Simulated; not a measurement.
A crystal relaxed with r2SCAN has space group I-42m (No. 121) and a = 5.357 Å, c = 10.516 Å.

| atom | site | x | y | z |
| --- | --- | --- | --- | --- |
| N | 2a | 0.0000 | 0.0000 | 0.0000 |
| Xx | 8i | 0.2915 | 0.2915 | 0.3901 |
| As | 4d | 0.5000 | 0.0000 | 0.2500 |
| As | 2b | 0.5000 | 0.5000 | 0.0000 |

The r2SCAN gap is indirect, 1.13 eV (Γ–X (0.59 of the way from Γ) to Γ), below the direct gap of 1.18 eV at Γ. HSE06 gives an indirect gap of 1.40 eV, from Γ–X (0.59 of the way from Γ) to Γ; the least direct gap is 1.47 eV at Γ. With PBE the valence top lies at Γ–X (0.60 of the way from Γ) and the conduction bottom at Γ, 0.72 eV higher; the smallest vertical gap, at Γ, is 0.79 eV. Meshes: r2SCAN 6×6×6, HSE06 4×4×4, PBE 6×6×6.

Task: Which element is Xx?
A. In
B. Tl
C. Ga
D. Al

Result: D. Xx is Al: Al₄As₃N as one 8-atom ordering (I-42m) on the zincblende lattice. N has 4 Al at 1.96 Å; Al has 1 N at 1.96 Å and 3 As at 2.42–2.49 Å; As has 4 Al at 2.42 Å; As has 4 Al at 2.49 Å.

Spin-unpolarised throughout. Whether this structure exists isn't addressed.

The runs are scalar-relativistic, without spin-orbit coupling.

Where an edge lies off the special points, it is a point of the mesh or the k point where a search put PBE's edge or least direct gap, reused for the other functionals, whose own edges may lie a little apart; PBE's own value is read along its path and can be a few hundredths of an eV high.

The meshes of the hybrids are coarse, so their gaps aren't converged to the digits shown.

Run times: 6 timed runs behind this (inputs of 8 atoms) took 8.8 s to 2.4 min of wall time each (median 33 s), on 4 threads of Arm Neoverse V2. For example: PBE band structure, 8.8 s; r2SCAN single point, 9.5 s; r2SCAN relaxation, 31 s; PBE relaxation, 34 s; HSE06 single point, 1.9 min. Each time covers all that its run computed. The hosts were shared, so the times are rough. The program was a development build.
